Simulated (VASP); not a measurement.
The system is GaF.

```xyz
2
Lattice="0.0000 2.5770 2.5770 2.5770 0.0000 2.5770 2.5770 2.5770 0.0000" Properties=species:S:1:pos:R:3 pbc="T T T"
Ga    1.2885    1.2885    1.2885
F     0.0000    0.0000    0.0000
```

The cell was built by a generator and needn't be a form met in nature.

| Property | Result |
| --- | --- |
| Program | VASP 6.6.1 |
| Task | relaxation of cell and atoms |
| Functional | optPBE-vdW |
| Potentials or basis | VASP PAW PBE potentials, release 64 (Ga_d, F) |
| Cutoff | 600 eV |
| k mesh | 9 × 9 × 9 |
| Occupations | fermi-dirac, width 0.05 eV |
| Spin | no spin polarisation |

At the start: pressure 15.2 GPa; volume 17.11 Å³/atom.

Task: How do energy, volume and symmetry change on relaxing?

Result: Over 19 steps the energy falls by 221.5 meV/atom and the volume is 22.98 Å³/atom (+34.3 %); space group F-43m (No. 216, to 0.05 Å).

Step by step:
```
step  energy change (eV)  largest force (eV/Å)  pressure (GPa)  volume (Å³)
   1              0.0000                0.0000           15.20        34.23
   2             -0.4210                0.0000            2.39        42.92
   3             -0.4341                0.0000           -1.32        48.13
   4             -0.4430                0.0000           -0.05        46.09
   5             -0.4429                0.0000            0.11        45.83
   6             -0.4429                0.0000            0.11        45.83
   7             -0.4429                0.0000            0.10        45.84
   8             -0.4429                0.0000            0.12        45.84
   9             -0.4429                0.0000            0.12        45.84
  10             -0.4429                0.0000            0.12        45.84
  11             -0.4429                0.0000            0.12        45.84
  12             -0.4429                0.0000            0.12        45.84
  13             -0.4429                0.0000            0.11        45.84
  14             -0.4429                0.0000            0.10        45.84
  15             -0.4429                0.0000            0.10        45.84
  16             -0.4429                0.0000            0.10        45.85
  17             -0.4429                0.0000            0.08        45.87
  18             -0.4430                0.0000            0.06        45.90
  19             -0.4430                0.0000            0.01        45.96
```

Final structure:
```xyz
2
Lattice="0.0000 2.8430 2.8430 2.8430 0.0000 2.8430 2.8430 2.8430 0.0000" Properties=species:S:1:pos:R:3 pbc="T T T"
Ga    1.4215    1.4215    1.4215
F     0.0000    0.0000    0.0000
```

Caveat: the volume moved by over 15 % at a fixed basis, so the end points are rough; the PAW data sets were made with another functional, which shifts forces and pressure a little.

Timing: the optPBE-vdW cell relaxation behind this (2 atoms in its input) took 13 min of wall time on one MPI rank of Intel Xeon Platinum 8259CL (Skylake/Cascade Lake). Command: `mpirun -np 1 vasp_std > vasp.out`. The host was shared, so the time is rough.
